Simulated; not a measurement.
Level of theory: DFT PBE, scalar-relativistic, plane waves, PAW. All cells share a 420 eV cutoff and Γ-centred k meshes spaced at most about 0.3 Å⁻¹ (about 0.25 or finer for metals, 2π included). No spin polarisation in the final relaxations.

Temperature and zero-point effects are left out.

Two forms of BeAlS3 were relaxed alike.

A. Space group R-3m (No. 166), trigonal, a = 5.635 Å, c = 9.028 Å. Be has 6 S at 2.22 Å; Al is surrounded by 6 S at 2.82 Å and 6 S at 3.42 Å; S is surrounded by 2 Be at 2.22 Å, 4 S at 2.82 Å and 2 Al at 2.82 Å.

B. Space group Cmmm (No. 65), orthorhombic, a = 4.572 Å, b = 8.250 Å, c = 5.081 Å. Be has 2 S at 2.29 Å; around Al lie 4 S at 2.36 Å and 2 S at 2.54 Å; around S on a site of symmetry mmm lie 2 Be at 2.29 Å and 2 Al at 2.54 Å; S on a site of symmetry 2/m has 2 S at 2.29 Å and 2 Al at 2.36 Å.

Question: Which form is favoured at zero pressure, and by what margin per atom?

Answer: A is lower, by 27 meV/atom. A has space group R-3m (No. 166), 16.5 Å³/atom and no gap on its mesh; B has space group Cmmm (No. 65), 19.2 Å³/atom and no gap. Counting S atoms around Al and Be (those within 1.25 times the shortest such distance or 1.15 times the sum of covalent radii; a plus sign parts nearer from farther groups; the shortest distance is added where it is long for a bond), A has Be 6, Al 6+6 from 2.8 Å and B has Be 2, Al 6. B holds S–S chains (shortest 2.29 Å); in A the shortest S–S distance is 2.82 Å. The denser one is the lower, and pressure would at first widen the difference. Even the lower one lies +0.14 eV/atom against the reference forms of the elements (uncorrected), so neither is stable at this level. Both come from invented guesses. A third cell relaxed alike, in P4mm, lies 0.38 eV/atom below the lower of the two.

In R-3m, Cmmm an odd number of electrons in the primitive cell allows no gap without spin; a larger cell or a magnetic state could open one. Cells relaxed within their symmetry can be saddle points.

Timing: 3 of the runs behind this (PBE cell relaxation; inputs of 5 atoms) took 80 s to 4.2 min of wall time each, on one thread of Intel Xeon Platinum 8259CL (Skylake/Cascade Lake). Launch command: `dft run input.yaml --threads 1 --pin off --max-ram 2560MiB --backend cpu --events-out ev --progress --plain --runs-dir out`. The hosts were shared, and the program was a development build.
